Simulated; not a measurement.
Level of theory: DFT PBE, scalar-relativistic, plane waves, PAW. Settings: cutoff 420 eV, Γ-centred meshes spaced at most about 0.3 Å⁻¹, and about 0.25 Å⁻¹ or finer for metals (2π included), Gaussian smearing. No spin polarisation in the final relaxations.

Temperature and zero-point effects are left out.

Two relaxed structures of Sn2Bi2O:

A.

Space group P4/mmm (No. 123). a = 4.019 Å, b = 4.019 Å, c = 8.386 Å, α = 90.00°, β = 90.00°, γ = 90.00°
```csv
atom,site,symmetry,x,y,z
Sn,2e,mmm.,0.5000,0.0000,0.5000
Bi,2h,4mm,0.5000,0.5000,0.8252
O,1a,4/mmm,0.0000,0.0000,0.0000
```

B.

Space group P-3m1 (No. 164). a = 4.216 Å, b = 4.216 Å, c = 8.389 Å, α = 90.00°, β = 90.00°, γ = 120.00°
```
atom  site  symmetry       x       y       z
  Sn    2d       3m.  0.3333  0.6667  0.8982
  Bi    2d       3m.  0.3333  0.6667  0.3634
   O    1b      -3m.  0.0000  0.0000  0.5000
```

**Question.** Which would you expect to be lower, and how large is the difference?

**Answer.** B is lower, by 0.36 eV/atom. A has space group P4/mmm (No. 123), 27.1 Å³/atom and no gap on its mesh; B has space group P-3m1 (No. 164), 25.8 Å³/atom and no gap. Counting Bi or Sn atoms around O (for each partner element, those within 1.25 times its shortest distance or 1.15 times the sum of covalent radii, where it is the nearest in units of that sum or under 1.3; the shortest distance is added where it exceeds 1.18 times the sum of covalent radii), A has O 8 from 3.2 Å and B has O 6 from 2.7 Å. The denser one is the lower, and pressure would at first widen the difference. Both come from invented guesses.

Spin–orbit coupling, which can matter for Bi, is left out. Cells relaxed within their symmetry can be saddle points.

Timing: of two of the runs behind this (PBE cell relaxation; inputs of 5 atoms), the shorter needed 98 s of wall time and the longer 2.4 min, on one thread of Intel Xeon at 2.7 GHz. Launch command: `dft run input.yaml --threads 1 --pin off --max-ram 2560MiB --backend cpu --events-out ev --progress --plain --runs-dir out`. The hosts were shared, and the program was a development build.
